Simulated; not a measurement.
Sc$_{3}$RhC$_{4}$, a known structure type with other elements, at an estimated volume

```
Sc Rh C
1.0
     0.00000    4.53135    0.00000
     3.34209    0.00000    0.00000
     1.67104    2.26567   -6.25064
Sc Rh C
3 1 4
Cartesian
  0.0000 2.2657 0.0000
  1.6710 2.2657 -3.8751
  3.3421 4.5313 -2.3755
  1.6710 0.0000 0.0000
  1.6710 2.9862 -1.6152
  1.6710 1.5452 -1.6152
  3.3421 3.8109 -4.6355
  3.3421 5.2518 -4.6355
```

Level: PBE, no spin polarisation; 420 eV; 7×7×7 Γ-centred mesh; fermi-dirac occupations (width 0.1 eV); the program, fixed geometry.

Q: What do density and ELF say about some of the short contacts?

A: C–C at 1.44 Å: least valence density 1.82 e/Å³ and ELF 0.88 there. Rh–C at 2.24 Å: least valence density 0.57 e/Å³ and ELF 0.32 there. Sc–C at 2.37 Å: least valence density 0.32 e/Å³ and ELF 0.17 there. Both are smooth PAW fields, read partly inside the augmentation spheres.

Q: Is there a gap?

A: It is a metal, with about 3.3 states/eV a cell as the mean within 0.25 eV of the Fermi level, mostly Sc d (45 %), C p (31 %) and Rh d (18 %).

Q: Which atom feels the largest force, and which way?

A: The largest is on Sc3 (and as large on other atoms): 0.17 eV/Å, components (0.00, 0.00, 0.17). It makes 162° with the line to a nearest neighbour, C8 at 2.37 Å, pointing away from it.

Q: Is it stable against the elements?

A: -0.49 eV an atom against the elements' usual phases (free molecules for gases, crystals otherwise, with no correction for O₂ or N₂), so it is bound against them; other compounds may still compete. Relaxing would lower it.

Origin: a known structure type with other elements, at an estimated volume, so it need not be a known compound.

Run time: the run behind this (8 atoms in its input) needed 91 s of wall time on one thread (processor not recorded). The program was a development build.
